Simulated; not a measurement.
Crystal: SeO2, fluorite type, 3 atoms in the cell.

The calculation used r²SCAN, all-electron LAPW, point nucleus.

k-mesh 12×12×12 Γ-centred; Fermi–Dirac smearing of 0.1 eV; no spin polarisation.

(1) What equilibrium volume, lattice constant and bulk modulus does this give?

Results:

(1) V₀ = 10.714 Å³/atom (a₀ = 5.047 Å), B₀ = 185 GPa, B₀′ = 4.42. The points behind the fit:

| V (Å³/atom) | a (Å) | E − E(min) (meV/atom) | P (GPa) |
| --- | --- | --- | --- |
| 10.143 | 4.9558 | 19.01 | 11.46 |
| 10.474 | 5.0091 | 2.82 | 4.43 |
| 10.804 | 5.0613 | 0.00 | -1.53 |
| 11.135 | 5.1124 | 8.50 | -6.57 |
| 11.466 | 5.1625 | 26.58 | -10.82 |

This cubic structure is a model: it isn't the usual form of the substance at ambient conditions, and such phases are metastable or hypothetical.
